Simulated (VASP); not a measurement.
The system is NbSiN3.

```xyz
10
Lattice="2.7294 -4.9960 0.0000 2.7294 4.9960 0.0000 -0.5779 0.0000 5.1595" Properties=species:S:1:pos:R:3 pbc="T T T"
Nb    0.8247   -1.7350    1.6134
Nb    0.8247    1.7350    1.6134
Si    4.0409   -1.5700    4.0079
Si    4.0409    1.5700    4.0079
N     4.1912    0.0000    3.5678
N     2.6784   -2.5120    3.2744
N     2.6784    2.5120    3.2744
N     1.4751    0.0000    1.4131
N     1.9280   -3.0380    0.5824
N     1.9280    3.0380    0.5824
```

The cell was built by a generator and needn't be a form met in nature.

```yaml
Program: VASP 6.6.1
Task: relaxation of cell and atoms
Functional: PBE
Potentials_or_basis: VASP PAW PBE potentials, release 64 (Nb_sv, Si, N)
Cutoff: 520 eV
k_mesh: 6 × 6 × 6
Occupations: gaussian, width 0.03 eV
Spin: no spin polarisation
```

At the start: pressure 1.6 GPa; volume 14.07 Å³/atom.

Task: Where does the relaxation end?

Result: Over 63 steps the energy falls by 29.3 meV/atom and the volume is 13.83 Å³/atom (-1.7 %); space group Cm (No. 8, to 0.05 Å).

The path:
```
step  energy change (eV)  largest force (eV/Å)  pressure (GPa)  volume (Å³)
   1              0.0000                0.9476            1.63       140.71
   3             -0.0436                0.3517           -0.80       141.98
   5             -0.0792                0.4366            0.51       141.02
   7             -0.1157                0.6092            0.42       140.79
   9             -0.1782                0.3739           -0.11       141.25
  11             -0.1880                0.3915           -0.28       141.46
  13             -0.2434                0.5319            0.44       141.08
  15             -0.2565                0.2768           -0.07       141.35
  17             -0.2641                0.2118            0.10       141.40
  19             -0.2700                0.2081           -0.41       141.63
  21             -0.2758                0.1578            0.25       141.07
  23             -0.2807                0.1505           -0.23       141.29
  25             -0.2827                0.1396           -0.03       141.10
  27             -0.2845                0.0638           -0.05       140.88
  29             -0.2852                0.0809            0.09       140.73
  31             -0.2860                0.0406           -0.13       140.72
  33             -0.2865                0.0727            0.10       140.49
  35             -0.2874                0.0658            0.07       140.31
  37             -0.2879                0.0424           -0.06       140.28
  39             -0.2885                0.0552           -0.05       140.09
  41             -0.2890                0.0572            0.17       139.81
  43             -0.2899                0.0517           -0.02       139.73
  45             -0.2901                0.0735           -0.15       139.68
  47             -0.2911                0.0565           -0.10       139.34
  49             -0.2912                0.0857           -0.08       139.20
  51             -0.2922                0.0610            0.04       138.64
  53             -0.2927                0.0394            0.04       138.42
  55             -0.2928                0.0209           -0.07       138.42
  57             -0.2929                0.0239            0.03       138.33
  59             -0.2929                0.0170            0.00       138.32
  61             -0.2930                0.0121            0.00       138.30
  63             -0.2930                0.0083            0.01       138.28
```

Final structure:
```
Nb Si N
1.0
     2.66822   -5.03574   -0.08111
     2.66822    5.03574   -0.08111
    -0.72297    0.00000    5.16753
Nb Si N
2 2 6
Direct
  0.38778 0.04356 0.32612
  0.04356 0.38778 0.32612
  0.97068 0.65584 0.77990
  0.65584 0.97068 0.77990
  0.85367 0.85367 0.70639
  0.75688 0.28350 0.62780
  0.28350 0.75688 0.62780
  0.30473 0.30473 0.24999
  0.66574 0.07718 0.10771
  0.07718 0.66574 0.10771
```

Run time: the PBE cell relaxation behind this (10 atoms in its input) needed 28 min of wall time on 4 MPI ranks of Intel Xeon 6975P-C (Granite Rapids). Command: `mpirun -np 4 vasp_std > vasp.out`. The host was shared, so the time is rough.
